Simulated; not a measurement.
Computed with DFT PBE, scalar-relativistic, plane waves, PAW, and for the lanthanide a 4f-in-core norm-conserving potential. Settings: cutoff 690 eV, Γ-centred meshes spaced at most about 0.3 Å⁻¹, and about 0.25 Å⁻¹ or finer for metals (2π included), Gaussian smearing. No spin polarisation.

Each guess is relaxed in cell and atoms at zero pressure, on a coarse mesh first where it starts far from rest and then on a converged one. The steps can't lower the symmetry of the start, but it can rise. Energies are static (0 K, no zero-point motion).

Two unrelaxed guesses for HoSbTe3:

A.

Space group P4/mmm (No. 123). a = 4.399 Å, b = 4.399 Å, c = 7.950 Å, α = 90.00°, β = 90.00°, γ = 90.00°
| atom | site | symmetry | x | y | z |
| --- | --- | --- | --- | --- | --- |
| Ho | 1b | 4/mmm | 0.0000 | 0.0000 | 0.5000 |
| Sb | 1a | 4/mmm | 0.0000 | 0.0000 | 0.0000 |
| Te | 2h | 4mm | 0.5000 | 0.5000 | 0.1995 |
| Te | 1d | 4/mmm | 0.5000 | 0.5000 | 0.5000 |

B.

Space group P6/mmm (No. 191). a = 6.056 Å, b = 6.056 Å, c = 5.002 Å, α = 90.00°, β = 90.00°, γ = 120.00°
```
atom  site  symmetry       x       y       z
  Ho    1a     6/mmm  0.0000  0.0000  0.0000
  Sb    1b     6/mmm  0.0000  0.0000  0.5000
  Te    3g       mmm  0.5000  0.0000  0.5000
```

Question: Which guess leads to the lower structure, and by how much?

Answer: A ends lower, by 0.37 eV/atom. A: P4/mmm at 30.8 Å³/atom → P4/mmm at 33.8 Å³/atom; B: P6/mmm at 31.8 Å³/atom → P6/mmm at 42.0 Å³/atom. Counting Sb or Te atoms around Ho (for each partner element, those within 1.25 times its shortest distance or 1.15 times the sum of covalent radii, where it is the nearest in units of that sum or under 1.3), the end of A has Ho 4 and the end of B has Ho 2. End of A. Conventional cell: a = 4.150 Å, c = 9.809 Å. Around Ho lie 4 Te at 2.93 Å; around Sb lie 8 Te at 3.34 Å; Te on a site of symmetry 4mm is surrounded by 2 Te at 3.19–3.31 Å and 4 Sb at 3.34 Å; 1 more site not described. End of B. Conventional cell: a = 6.509 Å, c = 5.729 Å. Ho is surrounded by 2 Sb at 2.86 Å; Sb is surrounded by 2 Ho at 2.86 Å and 6 Te at 3.25 Å; around Te lie 2 Sb at 3.25 Å and 4 Te at 3.25 Å.

Ends held by symmetry can be saddle points. These runs have no spin–orbit coupling, which can matter for Sb and Te.

The lanthanide is trivalent by construction, without f bands, f moments or other valences.
